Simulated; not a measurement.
Level of theory: DFT PBE, scalar-relativistic, plane waves, PAW. All cells share a 420 eV cutoff and Γ-centred k meshes spaced about 0.3 Å⁻¹ or finer (0.25 for metals, 2π included). No spin polarisation.

All energies are static (0 K, no zero-point motion).

Two relaxed structures of NaAg2:

A.

```
CELL_PARAMETERS angstrom
3.07839 0.00000 0.00000
0.00000 3.07839 0.00000
0.00000 0.00000 13.00233
ATOMIC_POSITIONS crystal
Na 0.50000 0.50000 0.32315
Na 0.50000 0.50000 0.67685
Ag 0.00000 0.00000 0.85387
Ag 0.00000 0.00000 0.14613
Ag 0.00000 0.00000 0.50000
Ag 0.50000 0.50000 0.00000
```

B.

```
CELL_PARAMETERS angstrom
4.90513 0.00000 0.00000
-2.45256 4.24796 0.00000
0.00000 0.00000 2.88290
ATOMIC_POSITIONS crystal
Na 0.00000 0.00000 0.50000
Ag 0.66667 0.33333 0.86724
Ag 0.33333 0.66667 0.13276
```

Question: Which form is favoured at zero pressure, and by what margin per atom?

Answer: B is lower, by 21 meV/atom. A has space group P4/mmm (No. 123), 20.5 Å³/atom and no gap on its mesh; B has space group P-3m1 (No. 164), 20.0 Å³/atom and no gap. Counting all near atoms (those within 1.25 times the shortest distance at each site; a plus sign parts nearer from farther groups), A has Na 12, Ag 12 and B has Na 8+6, Ag 8+6. Both come from trial cells of a structure search, whose lowest cell (cubic Laves (C15) type, Fd-3m, 21.5 Å³/atom) lies 99 meV/atom below the lower of the two. The part of the Crystallography Open Database at hand lists NaAg2 in space group No. 227, which no cell shown has.

For metals, differences of a few meV/atom aren't resolved. Cells relaxed within their symmetry can be saddle points. Some types were kept out of the candidates beforehand, so the set may lack a known form.

Cost: 3 of the runs behind this (PBE cell relaxation; inputs of 3 to 6 atoms) took 56 s to 3.4 min of wall time each, on one thread of Arm Neoverse N1. Launch command: `dft run input.yaml --threads 1 --pin off --max-ram 2560MiB --backend cpu --events-out ev --progress --plain --runs-dir out`. The hosts were shared, and the program was a development build.
